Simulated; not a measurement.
The system is SiTe.

```
Si Te
1.0
     3.76795    0.00000    0.00000
     0.00000    3.76795    0.00000
     0.00000    0.00000    3.76795
Si Te
1 1
Direct
  0.00000 0.00000 0.00000
  0.50000 0.50000 0.50000
```

The cell was built by a generator and needn't be a form met in nature.

- Program: an electronic-structure code
- Task: relaxation of cell and atoms
- Functional: B3LYP
- Potentials or basis: built-in PAW
- Cutoff: 420 eV (not typed: the program's choice for these potentials)
- k mesh: 4 × 4 × 4
- Occupations: fermi-dirac, width 0.05 eV
- Spin: no spin polarisation

At the start: volume 26.75 Å³/atom.

Question: Where does the relaxation end?

Answer: It ends after 4 steps and the volume is 25.15 Å³/atom (-6.0 %); space group Pm-3m (No. 221, to 0.05 Å).

Step by step:
| step | energy change (eV) | largest force (eV/Å) | volume (Å³) |
| --- | --- | --- | --- |
| 1 | 0.0000 | 0.0000 | 53.50 |
| 2 | -0.0296 | 0.0000 | 50.15 |
| 3 | -0.0296 | 0.0000 | 50.30 |
| 4 | -0.0290 | 0.0000 | 50.30 |

Final structure:
```cif
data_structure
_symmetry_space_group_name_H-M 'P 1'
_symmetry_Int_Tables_number 1
_cell_length_a 3.6913
_cell_length_b 3.6913
_cell_length_c 3.6913
_cell_angle_alpha 90.000
_cell_angle_beta 90.000
_cell_angle_gamma 90.000
_cell_volume 50.30
loop_
_atom_site_label
_atom_site_type_symbol
_atom_site_fract_x
_atom_site_fract_y
_atom_site_fract_z
_atom_site_occupancy
Si1 Si 0.00000 0.00000 0.00000 1
Te1 Te 0.50000 0.50000 0.50000 1
```

Caveat: the k mesh is coarse (spacing up to 0.42 Å⁻¹), so the values aren't converged, least of all with exact exchange; the plane-wave basis is chosen anew once the cell has moved, so the energies of steps on either side of that aren't comparable; the PAW data sets come from PBE, with cores solved anew for the run's functional, which leaves a small shift of forces and pressure.

Timing: the B3LYP cell relaxation behind this (2 atoms in its input) took 40 s of wall time on one NVIDIA H100 GPU, with 2 threads of AMD EPYC 7R13 (Zen 3). The host was shared, and the program was a development build.
